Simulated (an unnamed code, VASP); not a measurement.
**CdTe: VASP beside the unnamed code**

```
CELL_PARAMETERS angstrom
3.02568 0.00000 0.00000
0.00000 3.02568 0.00000
0.00000 0.00000 31.57000
ATOMIC_POSITIONS crystal
Cd 0.00000 0.00000 0.23737
Te 0.00000 0.00000 0.33279
```

Alike in both runs: functional PBE; dispersion D3(BJ); k mesh 18 × 18 × 1; occupations gaussian, width 0.1 eV; no spin polarisation.

The unnamed code relaxed the structure, and its values are those at the end. VASP's run is a single point on that final structure, the one shown.

|  | VASP | unnamed code |
| --- | --- | --- |
| version | VASP 6.6.1 | unnamed code |
| potentials or method | VASP PAW PBE potentials, release 64 (Cd, Te) | scalar-relativistic, plane waves, PAW |
| plane-wave cutoff (eV) | 520 | 420 |
| valence electrons in the cell | 18 | 36 |

The unnamed code gave:

* gap on the k mesh at the Fermi level (eV): none
* rms of the force components (eV/Å): 0.000

What did VASP give for the same quantities?

gap on the k mesh at the Fermi level (eV): none; rms of the force components (eV/Å): 0.007.

A gap of «none» marks a metal or a gap that the smearing closes. With one functional, cell and mesh, what is left measures potentials, basis and numerics. The two sets of potentials don't hold the same shells in valence. The unnamed code warned: «xc_potential_rough_in_thin_density».

Spin-orbit coupling is left out, which matters for the levels of Te.

Cost of the runs:

- unnamed code: 195 s of wall time on 1 thread of an Intel Xeon Platinum 8488C (Sapphire Rapids), started by `dft run input.yaml --threads 1 --pin off --max-ram 2048MiB --backend cpu --events-out ev --progress --plain --runs-dir out`.

Each time is that of a single run on a shared host, so it is rough. The unnamed code's time covers its whole relaxation, of 5 steps. The unnamed code was a development build. These times show the scale of the cost.
